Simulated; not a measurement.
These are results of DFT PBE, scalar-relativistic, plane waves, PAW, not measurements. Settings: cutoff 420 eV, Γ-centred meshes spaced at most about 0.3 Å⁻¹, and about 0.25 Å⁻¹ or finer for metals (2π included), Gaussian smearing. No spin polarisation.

Energies over the elements count from the elements' standard structures at the same level, with no fitted energy shifts. The references include black phosphorus.

These are static total energies at zero pressure. Larger cells and other orderings weren't all tried, so the list isn't exhaustive. Kohn–Sham gaps at this level usually fall short of measured ones. The reference form of P is held partly by dispersion forces, which this level lacks.

A search for AlB₂P₃ gave 10 distinct relaxed structures. Coordination counts P atoms around Al and B (those within 1.25 times the shortest such distance or 1.15 times the sum of covalent radii, 1.27 where that leaves under three; a plus sign parts nearer from farther groups). Cells relaxed within their symmetry can be saddle points.

Q: Which structure of AlB₂P₃ came out lowest?

A: The one with Al and B ordered on zinc blende sites, space group I-4m2 (No. 119), reached from: Al and B ordered on zinc blende sites. It has a = 3.394 Å, c = 15.087 Å, 14.5 Å³/atom, a gap of 0.63 eV on the mesh. Around Al lie 4 P at 2.31 Å; B has 4 P at 2.02–2.03 Å; around P on a site of symmetry 2mm lie 2 B at 2.02 Å and 2 Al at 2.31 Å; P on a site of symmetry -4m2 has 4 B at 2.03 Å. Its energy over the elements is −0.283 eV/atom. A negative formation energy is needed for stability but isn't enough: competing phases decide. An observed structure of this formula, if there is one, may be missing.

Space group I-4m2 (No. 119). a = 3.394 Å, b = 3.394 Å, c = 15.087 Å, α = 90.00°, β = 90.00°, γ = 90.00°
| atom | site | symmetry | x | y | z |
| --- | --- | --- | --- | --- | --- |
| Al | 2b | -4m2 | 0.5000 | 0.5000 | 0.0000 |
| B | 4e | 2mm. | 0.5000 | 0.5000 | 0.3236 |
| P | 4f | 2mm. | 0.5000 | 0.0000 | 0.3962 |
| P | 2c | -4m2 | 0.0000 | 0.5000 | 0.2500 |

Q: How much higher is the P6_3mc structure with 14.5 Å³/atom and coordination Al 4, B 4 (reached from: Al and B ordered on wurtzite sites)?

A: 55 meV/atom. Its gap on the mesh is 0.18 eV.

Q: How much higher is the P6/mmm structure with 12.2 Å³/atom and coordination Al 2+6, B 2+3 (reached from: random cell)?

A: 1.04 eV/atom. It has no gap on its mesh.

Some types were kept out of the candidates beforehand, so the set may lack a known form.
